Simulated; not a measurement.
Elements on the sites of an ideal hcp lattice, at a guessed lattice constant:

```xyz
20
Lattice="4.1242 -2.3811 -4.3991 4.1242 -2.3811 4.3991 -1.3747 -7.1433 0.0000" Properties=species:S:1:pos:R:3 pbc="T T T"
Ru    1.3748   -5.5559    1.0998
Ru    4.1242   -5.5559   -3.2994
Ru    5.4989   -7.9370    1.0998
Ru    4.1242   -5.5559    1.0998
Ru    2.7495   -3.1748    1.0998
Ru    5.4989   -3.1748    1.0998
Ru    2.7495   -7.9370    1.0998
Ru    2.7494   -6.3496    3.2994
Ru    5.4989   -6.3496   -1.0998
Ru    2.7494   -6.3496   -1.0998
Ru    1.3747   -3.9685   -1.0998
Ru    4.1242   -3.9685    3.2994
Ru    6.8736   -3.9685   -1.0998
Ru    4.1242   -8.7307   -1.0998
Ru    4.1242   -3.9685   -1.0998
Ru    2.7494   -1.5874   -1.0998
Ru    0.0000   -6.3496   -1.0998
Ag    1.3748   -0.7937    1.0998
Ag    2.7495   -7.9370   -3.2994
Ag    6.8737   -5.5559    1.0998
```

Cell and atoms were relaxed without symmetry on coarser meshes and computed once more. Method: DFT PBE, scalar-relativistic, plane waves, PAW.

Settings: cutoff 420 eV, Γ-centred mesh 5×5×5 on the computed 20-atom cell, Gaussian smearing of 0.10 eV; no spin polarisation.

The relaxation ran on 2×2×2 (shifted) and then 4×4×3 k points with a smearing of 0.1 eV, from sites shaken by 0.02 Å.

**Question.** What does the relaxation give?

**Answer.** A volume of 14.29 Å³/atom and no gap on the mesh. It lies 0.25 eV/atom above the elements' standard states (static lattices, no corrections for gases). The atoms leave their sites by 0.07 Å (root mean square) and 0.12 Å at most, and the cell stretches by up to 0.2 % at fixed volume.

```yaml
crystal:
  lattice:
    - [4.10628, -2.36943, -4.39616]
    - [4.10630, -2.36945, 4.39619]
    - [-1.37589, -7.12068, 0.00002]
  atoms:
    - { symbol: Ru, position: [0.14583, 0.39623, 0.59222] }
    - { symbol: Ru, position: [0.93888, 0.18927, 0.40772] }
    - { symbol: Ru, position: [0.63974, 0.89012, 0.60167] }
    - { symbol: Ru, position: [0.43964, 0.69003, 0.40495] }
    - { symbol: Ru, position: [0.24190, 0.49229, 0.20538] }
    - { symbol: Ru, position: [0.53749, 0.78787, 0.99798] }
    - { symbol: Ru, position: [0.34388, 0.59427, 0.79745] }
    - { symbol: Ru, position: [0.06559, 0.80118, 0.59827] }
    - { symbol: Ru, position: [0.86493, 0.59723, 0.40114] }
    - { symbol: Ru, position: [0.55079, 0.31599, 0.59826] }
    - { symbol: Ru, position: [0.34684, 0.11533, 0.40114] }
    - { symbol: Ru, position: [0.17043, 0.89405, 0.20341] }
    - { symbol: Ru, position: [0.97239, 0.70421, 0.00019] }
    - { symbol: Ru, position: [0.74589, 0.52175, 0.79605] }
    - { symbol: Ru, position: [0.64366, 0.42081, 0.20342] }
    - { symbol: Ru, position: [0.45381, 0.22278, 0.00019] }
    - { symbol: Ru, position: [0.27136, 0.99627, 0.79606] }
    - { symbol: Ag, position: [0.03952, 0.28992, 0.00233] }
    - { symbol: Ag, position: [0.84128, 0.09167, 0.79932] }
    - { symbol: Ag, position: [0.73929, 0.98968, 0.20259] }
```

Cost: 2 runs of about 9.2 core-minutes in all (earlier runs that led there not counted), on Intel Xeon Platinum 8488C (Sapphire Rapids) (shared hosts).